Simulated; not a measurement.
input.yaml

```yaml
crystal:
  lattice:
    - [8.5045683304, 0.0, 0.0]
    - [0.0, 8.5045683304, 0.0]
    - [0.0, 0.0, 8.5045683304]
  atoms:
    - { symbol: K, position: [1.0, 1.0, 1.0] }
    - { symbol: K, position: [0.5, 0.5, 0.5] }
    - { symbol: K, position: [0.25, 1.0, 0.5] }
    - { symbol: K, position: [0.75, 0.0, 0.5] }
    - { symbol: K, position: [0.5, 0.25, 1.0] }
    - { symbol: K, position: [0.5, 0.75, 0.0] }
    - { symbol: K, position: [1.0, 0.5, 0.25] }
    - { symbol: K, position: [1.0, 0.5, 0.75] }
hamiltonian:
  xc: blyp
  pseudopotentials:
    kind: paw
    paw:
      K: "pseudopotentials/K.paw"
basis:
  ecutwfc: 420
  fft_grid_basis: typed
kpoints:
  mp_grid: { grid: [4, 4, 4], shift: [0, 0, 0] }
magnetization:
  spin_polarized: false
scf:
  occupations: { method: fermi_dirac, width: 0.1 }
```

Terminal output

```
Engine: dft, aarch64-unknown-linux-gnu
Pseudopotentials: kind: paw
Pseudopotential: K, paw, valence charge 9, recommended cutoff 420 eV (normal) 
Functional definition: BLYP
  parameter beta = 0.0042
  parameter a = 0.04918
  parameter b = 0.132
  parameter c = 0.2533
  parameter d = 0.349
  exchange = b88_x(beta = beta)
  correlation = lyp_c(a = a, b = b, c = c, d = d)
Crystal: 8 atoms, lattice volume = 615.116 Å³
Basis set: ecut = 420 eV, 11981 PW (Γ), exchange–correlation on 120×120×120 points (8 copies of the dense FFT grid, shifted against one another)
Bands: 44, of which v1, the nominal top of the filled ones, is band 36 counted from 1 (35 counted from 0)
Symmetry: 48 space group operations
Space group: Pm-3n (ITA 223), of the structure as read, at distance tolerance 8.5e-5 Å
k-points: 10 of 64
Non-local potential: K, projectors of the file, l = 0: 3, l = 1: 2, l = 2: 2
PAW form: soft (Blöchl's): semilocal exchange-correlation on the pseudo side does not see the compensation charge
PAW frozen core: K, regenerated for the run's functional, and the local potential with it (the file was generated under x = pbe(κ = 0.804, μ = 0.2195149727645171), c = pbe(β = 0.06672455060314922))
PAW one-centre angular grid: K, 110 points (default); XC on 64 Gauss nodes
Initial density: superposition of atomic densities (neutral atoms: chi_scale 0, normalization atom), corrected by the library's trained network
Initial wavefunctions: pseudopotential atomic-orbital guess
Functional: x = b88, c = lyp
SCF iter   1: F=—  HF=-12347.823466 eV  |F-HF|=—  |Δ(HF+E_count)|=         —  Δρ=2.51e-3  dr2=1.88e-2  ethr=1.77e-3  ⟨swp⟩=13.3  Hψ=2265  notcnv=0
SCF iter   2: F=—  HF=-12347.828564 eV  |F-HF|=—  |Δ(HF+E_count)|=   5.10e-3  Δρ=1.37e-3  dr2=8.81e-3  ethr=2.62e-5  ⟨swp⟩=2.0  Hψ=549  notcnv=0  defer=1
SCF iter   3: F=—  HF=-12347.834019 eV  |F-HF|=—  |Δ(HF+E_count)|=   5.45e-3  Δρ=2.84e-4  dr2=1.71e-3  ethr=1.22e-5  ⟨swp⟩=2.1  Hψ=495  notcnv=0
SCF iter   4: F=—  HF=-12347.836221 eV  |F-HF|=—  |Δ(HF+E_count)|=   2.20e-3  Δρ=1.35e-4  dr2=3.40e-4  ethr=2.37e-6  ⟨swp⟩=3.0  Hψ=744  notcnv=0
SCF iter   5: F=—  HF=-12347.836719 eV  |F-HF|=—  |Δ(HF+E_count)|=   4.98e-4  Δρ=4.27e-5  dr2=2.83e-5  ethr=4.72e-7  ⟨swp⟩=3.3  Hψ=830  notcnv=0
SCF iter   6: F=—  HF=-12347.836565 eV  |F-HF|=—  |Δ(HF+E_count)|=   1.54e-4  Δρ=1.63e-5  dr2=4.38e-6  ethr=3.93e-8  ⟨swp⟩=3.9  Hψ=932  notcnv=0
SCF iter   7: F=—  HF=-12347.836579 eV  |F-HF|=—  |Δ(HF+E_count)|=   1.36e-5  Δρ=4.66e-6  dr2=3.24e-7  ethr=6.08e-9  ⟨swp⟩=2.9  Hψ=784  notcnv=0
SCF iter   8: F=-12347.836580 eV  HF=-12347.836580 eV  |F-HF|=1.07e-7  |Δ(HF+E_count)|=   8.26e-7  Δρ=1.57e-6  dr2=4.11e-8  ethr=1.39e-10  ⟨swp⟩=3.9  Hψ=932  notcnv=0
SCF 1 converged in 8 iterations: F = -12347.836580 eV  dr2 = 4.11e-8
SCF converged after 8 iterations
Free energy (F): -12347.836580 eV
Harris-Foulkes:  -12347.836580 eV  (|F-HF|=1.07e-7)
Internal energy: -12347.653125 eV  (E = F + TS)
E sigma→0 (E₀):  -12347.744853 eV
Entropy (-TS):   -0.183454 eV (-22.932 meV/atom)
Fermi energy:    2.015300 eV
--- Per-component energies (eV) ---
  E_band       = -1139.850547
  E_kinetic    = 2015.773791
  E_local      = -6135.964024  (includes V_loc(G=0)·N_el)
  E_nonlocal   = 109.320325
  E_hartree    = 2195.465789
  E_xc         = -1057.161370
  E_vxc        = -1285.174257  (∫ρ·V_xc dr)
  E_paw        = -6313.486099  (= ΣΔE_a)
  E_vpaw       = -234.737274  (= ΣTr[D̂ρ^β])
  E_aug_tail   = -0.000024  (compensation charges beyond the density's cutoff)
  E_ewald      = -3161.747839
  E_core_change = 0.146326  (= ΣΔE_core)
  E_smearing   = -0.183454  (= −TS)
  E_closure    = -0.000000  (closes the sum)
  Σ components = -12347.836580   (vs F -12347.836580, Δ=0.00e0)
```

Launched by

```sh
dft run input.yaml --threads 4 --pin off --max-ram 8192MiB --backend cpu --events-out ev --progress --plain --runs-dir out
```

On 4 threads of Arm Neoverse V1 (shared host) this took about 3.8 s of wall time and 15 s of CPU time, with 1 GiB at the peak.
